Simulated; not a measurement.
# Lu2SiO5: testing the lowest cell of a search, part 2 of 2

Aim: test the lowest cell that a structure search found for Lu2SiO5, compute its properties.

DFT PBE, scalar-relativistic, plane waves, PAW. Earlier steps stand in the parts before.

**4. Levels beside the edges**

Input file input.yaml:

```yaml
crystal:
  lattice:
    - [7.411131015, -2.6395191376, 0.0]
    - [7.411131015, 2.6395191376, 0.0]
    - [0.0, 0.0, 5.3631651322]
  atoms:
    - { symbol: Lu, position: [0.4723661232, 0.8826864078, 0.0795380421] }
    - { symbol: Lu, position: [0.8826864078, 0.4723661232, 0.5795380421] }
    - { symbol: Lu, position: [0.1173135922, 0.5276338768, 0.0795380421] }
    - { symbol: Lu, position: [0.5276338768, 0.1173135922, 0.5795380421] }
    - { symbol: Si, position: [0.8063323869, 0.1936676131, 0.9277404768] }
    - { symbol: Si, position: [0.1936676131, 0.8063323869, 0.4277404768] }
    - { symbol: O, position: [0.0411345775, 0.9588654225, 0.1430823262] }
    - { symbol: O, position: [0.7296105159, 0.4522568247, 0.934924919] }
    - { symbol: O, position: [0.5477431753, 0.2703894841, 0.934924919] }
    - { symbol: O, position: [0.9588654225, 0.0411345775, 0.6430823262] }
    - { symbol: O, position: [0.4522568247, 0.7296105159, 0.434924919] }
    - { symbol: O, position: [0.2703894841, 0.5477431753, 0.434924919] }
    - { symbol: O, position: [0.2392595508, 0.222480324, 0.8201256374] }
    - { symbol: O, position: [0.222480324, 0.2392595508, 0.3201256374] }
    - { symbol: O, position: [0.7607404492, 0.777519676, 0.3201256374] }
    - { symbol: O, position: [0.777519676, 0.7607404492, 0.8201256374] }
basis:
  ecutwfc: 420
kpoints:
  mp_grid: { grid: [6, 6, 4] }
hamiltonian:
  xc: pbe
scf:
  occupations: { method: gaussian, width: 0.02 }
output:
  forces: false
  stress: false
  eigenvalues: true
  eigenstates:
    kpoints:
      - [0.265625, -0.265625, 0.0]
      - [0.289215363, -0.242034637, 0.0]
      - [0.242034637, -0.289215363, 0.0]
      - [0.25722315, -0.25722315, 0.0]
      - [0.27402685, -0.27402685, 0.0]
      - [0.265625, -0.265625, 0.017071485]
      - [0.265625, -0.265625, -0.017071485]
      - [0.2763649, -0.243003089, 0.0]
      - [0.2548851, -0.288246911, 0.0]
      - [0.282305905, -0.248944095, 0.012071363]
      - [0.248944095, -0.282305905, -0.012071363]
      - [0.259683995, -0.259683995, 0.012071363]
      - [0.271566005, -0.271566005, -0.012071363]
      - [0.274394092, -0.247154287, 0.009856226]
      - [0.256855908, -0.284095713, -0.009856226]
      - [0.0, 0.0, 0.0]
      - [0.023590363, 0.023590363, 0.0]
      - [-0.023590363, -0.023590363, 0.0]
      - [-0.00840185, 0.00840185, 0.0]
      - [0.00840185, -0.00840185, 0.0]
      - [0.0, 0.0, 0.017071485]
      - [0.0, 0.0, -0.017071485]
      - [0.0107399, 0.022621911, 0.0]
      - [-0.0107399, -0.022621911, 0.0]
      - [0.016680905, 0.016680905, 0.012071363]
      - [-0.016680905, -0.016680905, -0.012071363]
      - [-0.005941005, 0.005941005, 0.012071363]
      - [0.005941005, -0.005941005, -0.012071363]
      - [0.008769092, 0.018470713, 0.009856226]
      - [-0.008769092, -0.018470713, -0.009856226]
    e_range: [-5.111747, 5.111747]
checkpoint:
  read: start.run
  write: ck
  compress: false
  write_wavefunctions: false
  write_every: 100000
```

On the command line:

```
> dft run input.yaml --threads 1 --pin off --max-ram 2560MiB --backend cpu --events-out ev --progress --plain --runs-dir out
```

Log, shortened:

```text
[...]
NSCF: frozen V_eff on 30 k-points
SCF converged after 3 iterations
Free energy (F): -65901.973454 eV
[...]
E sigma→0 (E₀):  -65901.973454 eV
Fermi energy:    11.269180 eV
[...]
--- Band table (eV; the first three rows and the last of 39) ---
[...]
```

Run time: 2.1 min. Hardware: 1 thread of Intel Xeon Platinum 8375C at 2.90GHz (Ice Lake), shared host; peak memory 0.87 GiB.

The search puts the valence top at k = (0.266, -0.266, 0.000) and the conduction bottom at (0.000, 0.000, 0.000), 3.61 eV apart.

Effective masses from the curvature, by central differences over 0.02 1/Å, in electron masses along Cartesian directions (n/a: flat, of the wrong sign, or not an extremum):

| carrier | band | x | y | z | [110] | [101] | [011] | [111] |
| --- | --- | --- | --- | --- | --- | --- | --- | --- |
| hole | 84 | 13.00 | 5.50 | 0.64 | 7.69 | 1.22 | 1.17 | 1.66 |
| hole | 83 | n/a | 4.18 | 0.68 | 10.42 | 1.40 | 1.15 | 1.76 |
| electron | 85 | 0.53 | 0.46 | 0.40 | 0.49 | 0.46 | 0.43 | 0.46 |

Spin-orbit coupling is left out. With atoms this heavy it can split or remix the bands at the edges, so these masses can change.

**5. Powder pattern**

Computed from the final cell, indexed on its conventional cell:

Cu Kα1 powder pattern (kinematic, no thermal factors).
| 2θ (°) | relative intensity | assignment |
| --- | --- | --- |
| 11.93 | 60 | 2 0 0 |
| 17.82 | 1 | 1 1 0 |
| 24.39 | 24 | 1 1 1 |
| 24.66 | 9 | 3 1 0 |
| 29.82 | 100 | 3 1 1 |
| 33.39 | 16 | 0 0 2 |
| 33.94 | 12 | 0 2 0 |
| 35.57 | 10 | 2 0 2 |
| 36.09 | 5 | 2 2 0 |
| 36.34 | 13 | 6 0 0 |
| 37.96 | 7 | 0 2 1 |
| 38.64 | 30 | 5 1 1 |
| 39.93 | 6 | 2 2 1 |
| 41.53 | 2 | 4 0 2 |
| 41.95 | 5 | 3 1 2 |
| 41.99 | 2 | 4 2 0 |
| 48.34 | 11 | 0 2 2 |
| 48.90 | 2 | 5 1 2 |
| 49.13 | 4 | 8 0 0 |
| 49.98 | 11 | 2 2 2 |
| 50.17 | 13 | 6 0 2 |
| 50.56 | 9 | 6 2 0 |
| 52.31 | 1 | 1 3 0 |
| 53.56 | 7 | 6 2 1 |
| 54.50 | 6 | 1 1 3 |
| 55.24 | 1 | 1 3 1 |
| 55.38 | 6 | 3 3 0 |
| 57.49 | 13 | 3 1 3 |
| 58.20 | 8 | 3 3 1 |
| 60.71 | 6 | 8 0 2 |
| 61.05 | 4 | 8 2 0 |
| 61.20 | 2 | 5 3 0 |
| 61.40 | 10 | 9 1 1 |
| 61.95 | 7 | 6 2 2 |
| 62.72 | 2 | 0 2 3 |
| 63.19 | 8 | 5 1 3 |
| 63.49 | 2 | 1 3 2 |
| 63.72 | 3 | 8 2 1 |
| 63.87 | 3 | 5 3 1 |
| 64.10 | 2 | 2 2 3 |
| 66.23 | 5 | 3 3 2 |
| 70.13 | 2 | 0 0 4 |
| 71.40 | 5 | 8 2 2 |
| 71.44 | 3 | 2 0 4 |
| 71.54 | 3 | 5 3 2 |
| 73.89 | 4 | 0 4 1 |
| 74.70 | 1 | 6 2 3 |
| 74.78 | 6 | 11 1 1 |
| 75.18 | 2 | 2 4 1 |
| 77.16 | 1 | 12 0 0 |
| 78.65 | 3 | 3 3 3 |
| 79.67 | 1 | 9 3 0 |
| 80.24 | 2 | 0 2 4 |
| 81.46 | 3 | 9 1 3 |
| 81.49 | 2 | 2 2 4 |
| 81.64 | 2 | 6 0 4 |
| 82.07 | 2 | 9 3 1 |
| 83.53 | 2 | 8 2 3 |
| 83.66 | 2 | 5 3 3 |
| 85.24 | 5 | 6 4 1 |
| 86.72 | 1 | 12 0 2 |
| 87.03 | 1 | 12 2 0 |
| 89.19 | 2 | 9 3 2 |

**6. Outcome**

The summary covers parts 1 to 2.

| quantity | value |
| --- | --- |
| lowest cell found | space group Cmc2_1 (No. 36), a = 14.822 Å, b = 5.279 Å, c = 5.363 Å, α = 90.00°, β = 90.00°, γ = 90.00° |
| volume | 13.11 Å³/atom |
| energy over the elements | -3.19 eV/atom |
| gap | 3.61 eV, indirect on the path |
| gap over the zone | 3.61 eV, indirect |
| valence top, conduction bottom (fractional k) | (0.266, -0.266, 0.000), (0.000, 0.000, 0.000) |
| hole masses | 0.64 to 13.00 m0 along the directions sampled, bands without a fitted extremum left out |
| electron masses | 0.40 to 0.53 m0 along the directions sampled |

What this shows: The runner-up of the search lies within 1 meV/atom, too close to rank. No phonon check of the final cell was finished. The gap is 3.61 eV, with the valence top at F0 and the conduction bottom at Γ on the path. Of the projected weight, the top eV of the valence band is O 2p (78 %), and the lowest eV of the conduction band Lu 6s (35 %) and O 2s (19 %). The curvatures give 0.40 to 0.53 m0 for electrons and 0.64 to 13.00 m0 for holes. These cover the sampled directions only, and leave out those where a band is flat or has no extremum. The energy over the elements is uncorrected, from the elements' standard structures; H, N, O, F and Cl as molecules. It lies below the elements, which doesn't yet make it stable: competing phases were not computed in this session. It is the lowest found among small cells, not a proven ground state. These runs have no spin-orbit coupling; with Lu it would split and shift bands.
